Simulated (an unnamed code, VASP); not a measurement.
# GaAs (GaAs(110)) in two plane-wave programs, part 2 of 3

Wanted: the spread between two codes on one cell, functional and k mesh. The structure shown is the end of the VASP relaxation below.

VASP 6.6.1 and the unnamed code.

So far: Set-up; VASP: relaxation, PBE.

## 3. The unnamed code: single point, PBE

Level of this step: the unnamed code beside VASP: Kohn-Sham DFT, plane waves, PBE (unnamed code).

The unnamed code runs on its default PAW (the set named soft_2) files.

The same cell, functional, mesh and smearing now go to the unnamed code, which takes its cutoff from its data sets.

Contents of input.yaml:

```yaml
crystal:
  lattice:
    - [4.23639131, 0.0, 0.0]
    - [0.0, 5.99116204, 0.0]
    - [0.0, 0.0, 32.02233553]
  atoms:
    - { symbol: Ga, position: [0.0, 0.0615115, 0.265228] }
    - { symbol: Ga, position: [0.5, 0.48770243, 0.30959895] }
    - { symbol: Ga, position: [0.0, 0.99357894, 0.37485208] }
    - { symbol: Ga, position: [0.5, 0.49468223, 0.43682807] }
    - { symbol: Ga, position: [0.0, 0.99705249, 0.5] }
    - { symbol: Ga, position: [0.5, 0.49468223, 0.56317193] }
    - { symbol: Ga, position: [0.0, 0.99357894, 0.62514792] }
    - { symbol: Ga, position: [0.5, 0.48770243, 0.69040105] }
    - { symbol: Ga, position: [0.0, 0.0615115, 0.734772] }
    - { symbol: As, position: [0.0, 0.73097887, 0.31194231] }
    - { symbol: As, position: [0.5, 0.25804419, 0.24376186] }
    - { symbol: As, position: [0.0, 0.73925069, 0.43740595] }
    - { symbol: As, position: [0.5, 0.23985231, 0.37401859] }
    - { symbol: As, position: [0.0, 0.73925069, 0.56259405] }
    - { symbol: As, position: [0.5, 0.24174518, 0.5] }
    - { symbol: As, position: [0.0, 0.73097887, 0.68805769] }
    - { symbol: As, position: [0.5, 0.23985231, 0.62598141] }
    - { symbol: As, position: [0.5, 0.25804419, 0.75623814] }
hamiltonian:
  xc: pbe
  pseudopotentials: { kind: paw }
kpoints:
  mp_grid: { grid: [6, 4, 1] }
scf:
  occupations: { method: gaussian, width: 0.03 }
  n_extra_bands: 8
efield:
  axis: 3
  dipole_correction: true
  ramp_width: 0.04
output:
  forces: true
  eigenvalues: true
```

Command:

```console
$ dft run input.yaml --threads 8 --pin off --max-ram 18432MiB --backend cpu --events-out ev --progress --plain --runs-dir out
```

Numbers of over 12 decimals in the logs are rounded to 6 here.

The log of the run:

```text
scf.n_extra_bands = 8 over 126 filled bands (N_el = 252.0): the run solves 134 bands
Engine: dft, aarch64-unknown-linux-gnu
Pseudopotentials: kind: paw
Pseudopotential: Ga, paw, valence charge 13, recommended cutoff 420 eV (normal), Ga.paw
Pseudopotential: As, paw, valence charge 15, recommended cutoff 420 eV (normal), As.paw
Functional definition: PBE
  parameter kappa = 0.804
  parameter beta = 0.066725
  exchange = pbe_x(kappa = kappa, mu = beta*pi^2/3)
  correlation = pbe_c(beta = beta)
Crystal: 18 atoms, lattice volume = 812.756 Å³
Basis set: ecut = 420 eV, 15841 PW (Γ), exchange–correlation on 60×90×432 points (8 copies of the dense FFT grid, shifted against one another)
Bands: 134, of which v1, the nominal top of the filled ones, is band 126 counted from 1 (125 counted from 0)
Symmetry: 2 space group operations
k-points: 12 of 24 (time reversal used)
Non-local potential: Ga, projectors of the file, l = 0: 2, l = 1: 2, l = 2: 3, l = 3: 1
Non-local potential: As, projectors of the file, l = 0: 2, l = 1: 2, l = 2: 3, l = 3: 1
PAW form: soft (Blöchl's): semilocal exchange-correlation on the pseudo side does not see the compensation charge
PAW one-centre angular grid: Ga, 590 points (default); XC on 64 Gauss nodes
PAW one-centre angular grid: As, 590 points (default); XC on 64 Gauss nodes
Initial density: superposition of atomic densities (neutral atoms: chi_scale 0, normalization atom), corrected by the library's trained network
Initial wavefunctions: pseudopotential atomic-orbital guess
Functional: x = pbe(κ = 0.804, μ = 0.219515), c = pbe(β = 0.066725)
SCF iter   1: F=—  HF=-77756.416164 eV  |F-HF|=—  |Δ(HF+E_count)|=         —  Δρ=1.64e-3  dr2=1.61e-1  ethr=1.77e-3  p=0.000 e·Å  D=9.21e-14 V/Å  ΔV_dip=-0.00 eV  dr2_dipole=7.76e-10  V_vac-E_F(+/−)=4.74/4.74 eV  ⟨swp⟩=6.4  Hψ=6016  notcnv=0
efield: sawtooth ramp at fractional position 0.9800 (placed from the atoms, in the widest stretch of the axis that holds none; the zero of the levels goes with the place), width 0.0400; the density the first Hamiltonian is built on has a dipole p = 0.000 e·Å; the dipole correction subtracts the counter field D = 9.21e-14 V/Å, which shifts the + side's vacuum level by -0.00 eV against the − side's; the planar-averaged density in the ramp window peaks in size at 5.3e-6 e/Å³
preconditioner: auto → Resta (q_TF=auto, 2.245 Å⁻¹)  ε∞=2.8  [insulator: Δε(μ)=0.320 eV  Ē_g=12.214 eV  σ=0.030 eV  W_gap=1.00  n_scr=168 (ndim 8)  ℏωp=16.6 eV  f_vac=0.439  D(μ)=0.00/eV (n_scr^D=0)  ε∞_Penn≈2.8  vacuum switching on, ρ_ref=1.1e-2 e/Å³]
SCF iter   2: F=—  HF=-77756.406594 eV  |F-HF|=—  |Δ(HF+E_count)|=   9.57e-3  Δρ=1.12e-3  dr2=1.50e-1  ethr=6.41e-5  p=-0.000 e·Å  D=-4.15e-6 V/Å  ΔV_dip=0.00 eV  dr2_dipole=4.92e-9  V_vac-E_F(+/−)=5.05/5.05 eV  ⟨swp⟩=3.2  Hψ=2643  notcnv=0  defer=28
SCF iter   3: F=—  HF=-77756.392666 eV  |F-HF|=—  |Δ(HF+E_count)|=   1.39e-2  Δρ=6.17e-4  dr2=4.71e-3  ethr=5.95e-5  p=0.000 e·Å  D=3.78e-7 V/Å  ΔV_dip=-0.00 eV  dr2_dipole=4.17e-10  V_vac-E_F(+/−)=4.89/4.89 eV  ⟨swp⟩=2.8  Hψ=1860  notcnv=0  defer=28
SCF iter   4: F=—  HF=-77756.393837 eV  |F-HF|=—  |Δ(HF+E_count)|=   1.17e-3  Δρ=2.98e-4  dr2=6.25e-4  ethr=1.87e-6  p=-0.000 e·Å  D=-6.38e-6 V/Å  ΔV_dip=0.00 eV  dr2_dipole=3.16e-8  V_vac-E_F(+/−)=4.90/4.89 eV  ⟨swp⟩=2.0  Hψ=2608  notcnv=0  defer=28
SCF iter   5: F=—  HF=-77756.393485 eV  |F-HF|=—  |Δ(HF+E_count)|=   3.52e-4  Δρ=1.09e-4  dr2=1.19e-4  ethr=2.48e-7  p=0.000 e·Å  D=8.51e-6 V/Å  ΔV_dip=-0.00 eV  dr2_dipole=4.45e-8  V_vac-E_F(+/−)=4.89/4.89 eV  ⟨swp⟩=2.0  Hψ=2552  notcnv=0  defer=28
SCF iter   6: F=—  HF=-77756.393570 eV  |F-HF|=—  |Δ(HF+E_count)|=   8.51e-5  Δρ=5.12e-5  dr2=2.27e-5  ethr=4.71e-8  p=-0.000 e·Å  D=-7.44e-5 V/Å  ΔV_dip=0.00 eV  dr2_dipole=3.38e-6  V_vac-E_F(+/−)=4.89/4.89 eV  ⟨swp⟩=2.0  Hψ=3092  notcnv=0  defer=28
SCF iter   7: F=—  HF=-77756.393609 eV  |F-HF|=—  |Δ(HF+E_count)|=   3.91e-5  Δρ=1.89e-5  dr2=3.61e-5  ethr=9.00e-9  p=0.001 e·Å  D=2.31e-4 V/Å  ΔV_dip=-0.01 eV  dr2_dipole=3.22e-5  V_vac-E_F(+/−)=4.89/4.89 eV  ⟨swp⟩=2.0  Hψ=3120  notcnv=0  defer=28
SCF iter   8: F=—  HF=-77756.393608 eV  |F-HF|=—  |Δ(HF+E_count)|=   1.38e-6  Δρ=1.11e-5  dr2=1.77e-5  ethr=9.00e-9  p=-0.001 e·Å  D=-1.68e-4 V/Å  ΔV_dip=0.01 eV  dr2_dipole=1.68e-5  V_vac-E_F(+/−)=4.89/4.89 eV  ⟨swp⟩=2.0  Hψ=1809  notcnv=0  defer=28
SCF iter   9: F=—  HF=-77756.393606 eV  |F-HF|=—  |Δ(HF+E_count)|=   1.67e-6  Δρ=5.57e-6  dr2=2.71e-6  ethr=7.02e-9  p=-0.000 e·Å  D=-6.41e-5 V/Å  ΔV_dip=0.00 eV  dr2_dipole=2.51e-6  V_vac-E_F(+/−)=4.89/4.89 eV  ⟨swp⟩=1.9  Hψ=1733  notcnv=0  defer=28
SCF iter  10: F=—  HF=-77756.393606 eV  |F-HF|=—  |Δ(HF+E_count)|=   1.33e-8  Δρ=2.03e-6  dr2=2.57e-7  ethr=1.08e-9  p=-0.000 e·Å  D=-1.65e-5 V/Å  ΔV_dip=0.00 eV  dr2_dipole=1.57e-7  V_vac-E_F(+/−)=4.89/4.89 eV  ⟨swp⟩=2.0  Hψ=1798  notcnv=0  defer=28
SCF iter  11: F=-77756.393606 eV  HF=-77756.393606 eV  |F-HF|=1.05e-8  |Δ(HF+E_count)|=   6.55e-9  Δρ=6.94e-7  dr2=1.97e-8  ethr=3.97e-11  p=-0.000 e·Å  D=-1.50e-6 V/Å  ΔV_dip=0.00 eV  dr2_dipole=1.40e-9  V_vac-E_F(+/−)=4.89/4.89 eV  ⟨swp⟩=9.4  Hψ=6311  notcnv=0
SCF 1 converged in 11 iterations: F = -77756.393606 eV  dr2 = 1.97e-8
  greatest PAW one-centre occupation: 0.999 electrons in one spin orbital (limit 2), on the As atom at site 17 (counted from 0), in its partial waves of l = 2
SCF converged after 11 iterations
Free energy (F): -77756.393606 eV
Harris-Foulkes:  -77756.393606 eV  (|F-HF|=1.05e-8)
Internal energy: -77756.393606 eV  (E = F + TS)
E sigma→0 (E₀):  -77756.393606 eV
Fermi energy:    1.672315 eV
Dipole field:    D = 0.000023 V/Å  (p = 0.000105 e·Å, saw-weighted, corrected)
Work function:   Φ+ = 4.8888 eV   Φ− = 4.8895 eV
Levels:          The Fermi level and band energies are counted from a zero that moves with the ramp; work functions are not
--- Per-component energies (eV) ---
  E_band       = -4408.542651
  E_kinetic    = 1945.292818
  E_local      = -273241.313505  (includes V_loc(G=0)·N_el)
  E_nonlocal   = -2215.285724
  E_hartree    = 135966.313331
  E_xc         = -1321.361430
  E_vxc        = -1216.557952  (∫ρ·V_xc dr)
  E_paw        = -34415.961395  (= ΣΔE_a)
  E_vpaw       = -1613.251356  (= ΣTr[D̂ρ^β])
  E_aug_tail   = -0.000824  (compensation charges beyond the density's cutoff)
  E_efield     = 0.000000  (sawtooth field / dipole correction)
  E_vefield    = 0.000000  (∫n·V_field dr)
  E_ewald      = 95525.923122
  E_smearing   = -0.000000  (= −TS)
  E_closure    = -0.000000  (closes the sum)
  Σ components = -77756.393606   (vs F -77756.393606, Δ=0.00e0)
--- Forces (eV/Å), atoms counted from 1 ---
  atom   1  Ga    -0.00000000    -0.00996115    -0.00597377
  atom   2  Ga    -0.00000000     0.01334947     0.01523911
  atom   3  Ga    -0.00000000    -0.00432824     0.00885672
  atom   4  Ga     0.00000000    -0.03199905     0.00382173
  atom   5  Ga     0.00000000    -0.01661645     0.00000795
  atom   6  Ga     0.00000000    -0.03199528    -0.00380749
  atom   7  Ga    -0.00000000    -0.00432335    -0.00884733
  atom   8  Ga    -0.00000000     0.01335519    -0.01523302
  atom   9  Ga     0.00000000    -0.00995405     0.00597439
  atom  10  As    -0.00000000     0.02846038     0.00661487
  atom  11  As     0.00000000    -0.01770266     0.08349203
  atom  12  As     0.00000000     0.01445244     0.01742539
  atom  13  As     0.00000000     0.02029491     0.00986303
  atom  14  As    -0.00000000     0.01445156    -0.01744267
  atom  15  As     0.00000000    -0.00853005    -0.00000964
  atom  16  As    -0.00000000     0.02845796    -0.00662403
  atom  17  As    -0.00000000     0.02029196    -0.00987493
  atom  18  As    -0.00000000    -0.01770233    -0.08349418
  max |Σ_I F_I| component: 1.18e-5 eV/Å
--- Band table (eV; the first three rows and the last of 12) ---
  k-point 0: bands = [... 122 lower, 1.3232, 1.3775, 1.4228, 1.4616, 1.8830, 2.6347, 2.8934, 2.9826, ... 4 higher]
  k-point 1: bands = [... 122 lower, 0.9324, 0.9472, 1.1278, 1.2400, 2.5274, 2.6141, 2.8355, 2.8792, ... 4 higher]
  k-point 2: bands = [... 122 lower, 0.5220, 0.5776, 0.7727, 0.7994, 2.2688, 2.2874, 2.6321, 2.7938, ... 4 higher]
  k-point 11: bands = [... 122 lower, 0.4074, 0.5783, 0.8443, 1.0844, 2.4711, 3.0330, 3.0963, 3.9097, ... 4 higher]
```

Wall time 50 s (8 threads of Arm Neoverse N1, shared host); peak memory 4.3 GiB.

## 4. Differences

Known differences besides the potentials themselves: the data sets hold 252 valence electrons in the unnamed code (default PAW (the set named soft_2) files) and 72 in VASP; the cutoff is 420 eV in the unnamed code and 320 eV in VASP (PREC = Normal, projectors in real space); VASP leaves aspherical gradient terms in its spheres out (LASPH is not set), the unnamed code keeps them. Total energies have different zeros and are not compared.

Both answers:

```csv
quantity,unnamed code,VASP,difference
gap on the k mesh (eV),0.421,0.447,-0.025
```

At this near-relaxed geometry the largest component of a force difference is 58 meV/Å. A gap on the mesh is an upper bound, since the band edges may lie between its points.

## 5. What the set-up changes

Further runs change the set-up of one program: the unnamed code's method, potentials or start, or VASP's data sets, cutoff or form of LDA. The table gives the unnamed code less VASP for each quantity, since a change that brings one quantity closer may part another.

```csv
run,r.m.s. force difference (meV/Å),gap on the k mesh (eV)
as above,15,-0.025
norm-conserving potentials (cutoff 1143 eV),13,-0.026
```

The further unnamed-code run took 3.1 min on 8 threads of Arm Neoverse N1, shared host.

## 6. VASP: band structure, PBE

Levels along a path test the potential and the projectors away from the mesh points.

Contents of INCAR:

```
SYSTEM = GaAs
PREC = Normal
ENCUT = 320
EDIFF = 1E-06
NELM = 120
ISMEAR = 0
SIGMA = 0.03
LREAL = Auto
ALGO = Fast
GGA = PE
NBANDS = 54
LORBIT = 11
LWAVE = .FALSE.
LCHARG = .TRUE.
KPAR = 2
IDIPOL = 3
LDIPOL = .TRUE.
DIPOL = 0.5 0.5 0.5
LVHAR = .TRUE.
LVACPOTAV = .TRUE.
NEDOS = 1500
```

Contents of POSCAR:

```
GaAs
1.0
    4.2363913083      0.0000000000      0.0000000000
    0.0000000000      5.9911620438      0.0000000000
    0.0000000000      0.0000000000     32.0223355348
Ga As
9 9
Direct
    0.0000000000      0.0615115038      0.2652279974
    0.5000000000      0.4877024338      0.3095989531
    0.0000000000      0.9935789366      0.3748520798
    0.5000000000      0.4946822276      0.4368280682
    0.0000000000      0.9970524905      0.5000000000
    0.5000000000      0.4946822276      0.5631719318
    0.0000000000      0.9935789366      0.6251479202
    0.5000000000      0.4877024338      0.6904010469
    0.0000000000      0.0615115038      0.7347720026
    0.0000000000      0.7309788651      0.3119423051
    0.5000000000      0.2580441945      0.2437618574
    0.0000000000      0.7392506926      0.4374059475
    0.5000000000      0.2398523110      0.3740185905
    0.0000000000      0.7392506926      0.5625940525
    0.5000000000      0.2417451796      0.5000000000
    0.0000000000      0.7309788651      0.6880576949
    0.5000000000      0.2398523110      0.6259814095
    0.5000000000      0.2580441945      0.7562381426
```

Contents of KPOINTS:

```
Automatic mesh
0
Gamma
6 4 1
0 0 0
```

Contents of KPOINTS_OPT:

```
Line mode
14
Line-mode
Reciprocal
  0.00000000   0.00000000   0.00000000 GAMMA
  0.50000000   0.00000000   0.00000000 X

  0.50000000   0.00000000   0.00000000 X
  0.50000000   0.50000000   0.00000000 S

  0.50000000   0.50000000   0.00000000 S
  0.00000000   0.50000000   0.00000000 Y

  0.00000000   0.50000000   0.00000000 Y
  0.00000000   0.00000000   0.00000000 GAMMA

  0.00000000   0.00000000   0.00000000 GAMMA
  0.50000000   0.50000000   0.00000000 S
```

PAW data sets: Ga and As (PBE family, release 64).

Command:

```console
$ mpirun -np 4 vasp_std
```

The log of the run:

```text
[banner, memory and clock lines left out]
running    4 mpi-ranks, on    1 nodes
[...]
LDA part: xc-table for (Slater+PW92), standard interpolation
 POSCAR, INCAR and KPOINTS ok, starting setup
[...]
entering main loop
       N       E                     dE             d eps       ncg     rms          rms(c)
DAV:   1     0.298713479360E+03    0.29871E+03   -0.18166E+04  1304   0.679E+02
DAV:   2    -0.364662607221E+02   -0.33518E+03   -0.32333E+03  1734   0.145E+02
DAV:   3    -0.725055229549E+02   -0.36039E+02   -0.35522E+02  1578   0.496E+01
DAV:   4    -0.739047239496E+02   -0.13992E+01   -0.13945E+01  1696   0.111E+01
[...]
RMM:  21    -0.722887879681E+02   -0.74347E-05   -0.42125E-07  1006   0.128E-03    0.340E-04
RMM:  22    -0.722887891239E+02   -0.11557E-05   -0.49782E-08   519   0.637E-04    0.158E-04
RMM:  23    -0.722887896188E+02   -0.49490E-06   -0.31689E-08   485   0.624E-04
|                                                                             |
[...]
|     workfunction values.                                                    |
|                                                                             |

   1 F= -.72288790E+02 E0= -.72288790E+02  d E =-.979433E-11
 Start KPOINTS_OPT (optional k-point list driver)
k-point batch [1-12\70]
       N       E                     dE             ncg
DAV:   1    -0.769598537115E+03   -0.72004E+04     1296
DAV:   2    -0.468100581279E+04   -0.39114E+04     1728
DAV:   3    -0.511232827573E+04   -0.43132E+03     1552
DAV:   4    -0.512831469476E+04   -0.15986E+02     1648
[...]
DAV:   8    -0.512884909933E+04   -0.46083E-04     1640
DAV:   9    -0.512884910139E+04   -0.20594E-05     1330
DAV:  10    -0.512884910157E+04   -0.17925E-06     1008
[...]
k-point batch [61-70\70]
       N       E                     dE             ncg
DAV:   1    -0.548045942097E+03   -0.12161E+05     1080
DAV:   2    -0.378175983916E+04   -0.32337E+04     1470
DAV:   3    -0.411661421025E+04   -0.33485E+03     1298
DAV:   4    -0.412829261119E+04   -0.11678E+02     1440
[...]
DAV:   8    -0.412865667878E+04   -0.39591E-04     1424
DAV:   9    -0.412865668066E+04   -0.18785E-05     1162
DAV:  10    -0.412865668085E+04   -0.18789E-06      968
```

From OUTCAR (step 6):

```text
  Total      -16.0922454    -10.8298567     -0.9082728      0.0000000      0.0000000      0.0000000
  in kB      -31.7224770    -21.3487846     -1.7904689      0.0000000      0.0000000      0.0000000
  external PRESSURE =     -18.2872435 kB  Pullay stress =       0.0000000 kB

 POSITION                                       TOTAL-FORCE (eV/Angst)
 -----------------------------------------------------------------------------------
      0.00000      0.36853      8.49322        -0.000000     -0.006837     -0.008682
      2.11820      2.92190      9.91408         0.000000      0.014766      0.023440
      0.00000      5.95269     12.00364        -0.000000      0.000006      0.000520
      2.11820      2.96372     13.98825        -0.000000     -0.011279      0.008964
      0.00000      5.97350     16.01117        -0.000000      0.010418      0.000000
      2.11820      2.96372     18.03408        -0.000000     -0.011279     -0.008964
      0.00000      5.95269     20.01870        -0.000000      0.000006     -0.000520
      2.11820      2.92190     22.10825         0.000000      0.014766     -0.023440
      0.00000      0.36853     23.52912        -0.000000     -0.006837      0.008682
      0.00000      4.37941      9.98912         0.000000      0.006822      0.002011
      2.11820      1.54598      7.80582        -0.000000     -0.002483      0.024945
      0.00000      4.42897     14.00676        -0.000000     -0.003696      0.015554
      2.11820      1.43699     11.97695        -0.000000      0.006140      0.006010
      0.00000      4.42897     18.01558        -0.000000     -0.003696     -0.015554
[...]
-----------------------------------------------------------------------------------
    total drift:                                0.000000     -0.008215      0.000001

  FREE ENERGIE OF THE ION-ELECTRON SYSTEM (eV)
  ---------------------------------------------------
  free  energy   TOTEN  =       -72.2887896188 eV

  energy  without entropy=      -72.2887896188  energy(sigma->0) =      -72.28878962

[... 2 parts as in an earlier step ...]

[... 1 further part left out ...]
[key lines of the parts left out:]
E-fermi :  -1.1472
```

(Continued in part 3 of 3.)

[Lines on the potential files, build, host, timing and source positions are cut from VASP's logs without a mark.]

[Logs are printed without paths, hosts, clocks, repeated set-up lines and the standing remarks that a program may print on its own settings, such as how far it seeks lower states.]

[Hosts, paths, dates, database ids (printed as entryN), source tags and the programs' standing remarks are cut or masked in the printed files.]
